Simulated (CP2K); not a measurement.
Crystal: AgAu.

```
CELL_PARAMETERS angstrom
3.05738 0.00000 0.00000
0.00000 3.05738 0.00000
0.00000 0.00000 4.29529
ATOMIC_POSITIONS crystal
Ag 0.00000 0.00000 0.00000
Au 0.50000 0.50000 0.50000
```

The cell was built by a generator and needn't be a form met in nature.

Base run:

```yaml
Program: CP2K 2026.2
Functional: LDA
Potentials_or_basis: POTENTIAL_UZH Ag GTH-PBE-q11, Au GTH-PBE-q11; TZVP-MOLOPT-PBE-GTH basis
Density_cutoff: 9524 eV
k_mesh: 9 × 9 × 6
Occupations: fermi-dirac, width 0.05 eV
Spin: no spin polarisation
```

Its results: band gap on the k mesh none (metal or under the smearing width); pressure -16.6 GPa.

After a change of settings the same cell gave: band gap on the k mesh none (metal or under the smearing width); pressure -14.3 GPa. Which change was it?
A. functional from LDA to vdW-DF-cx
B. functional from LDA to AM05
C. functional from LDA to optB88-vdW

B.

AM05 binds less tightly than LDA, so the same cell stands under more pressure.

Caveats: the potentials were made for another functional, which shifts forces and pressure; the basis of atomic orbitals isn't converged, which shifts pressures, moduli and gaps; spin-orbit coupling is left out, which moves the levels of the heavy elements (some runs).

Runs at the PBE level aren't shown here.

Time and hardware: 6 timed runs behind this (inputs of 2 atoms) needed 93 s to 4.1 min of wall time each (median 1.7 min), on one thread of Arm Neoverse V1. Of these: LDA band structure, 93 s; AM05 single point, 1.7 min; optB88-vdW single point, 1.7 min; vdW-DF-cx single point, 1.7 min. This isn't a like-for-like benchmark. The hosts were shared with other jobs, which can slow a run.
